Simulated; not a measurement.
## Structure optimisation: lutetium, dhcp

Method: DFT, RPBE, plane waves (420 eV) with PAW, scalar-relativistic. (PAW data from PBE, frozen cores regenerated.)

k-point mesh 10×10×3, Fermi-Dirac smearing 0.1 eV, no spin polarisation. Cell and atoms relax.

Starting structure:

```
CELL_PARAMETERS angstrom
3.46812 0.00000 0.00000
-1.73406 3.00348 0.00000
0.00000 0.00000 11.32688
ATOMIC_POSITIONS crystal
Lu 0.00000 0.00000 0.00000
Lu 0.00000 0.00000 0.50000
Lu 0.33333 0.66667 0.25000
Lu 0.66667 0.33333 0.75000
```

**Question.** The pressure at the start is 1.5 GPa. By how much does the volume change?

**Answer.** From 29.50 to 30.56 Å³ per atom, 3.6 %. The final cell has a = 3.532 Å, c = 11.317 Å (c/a = 3.204).

**Question.** How much energy does the relaxation gain?

**Answer.** 6.2 meV per atom.

Cost: the RPBE relaxation behind this (4 atoms in its input) took 37 s of wall time on 2 threads of Arm Neoverse V2. The host was shared with other jobs. The program was a development build.
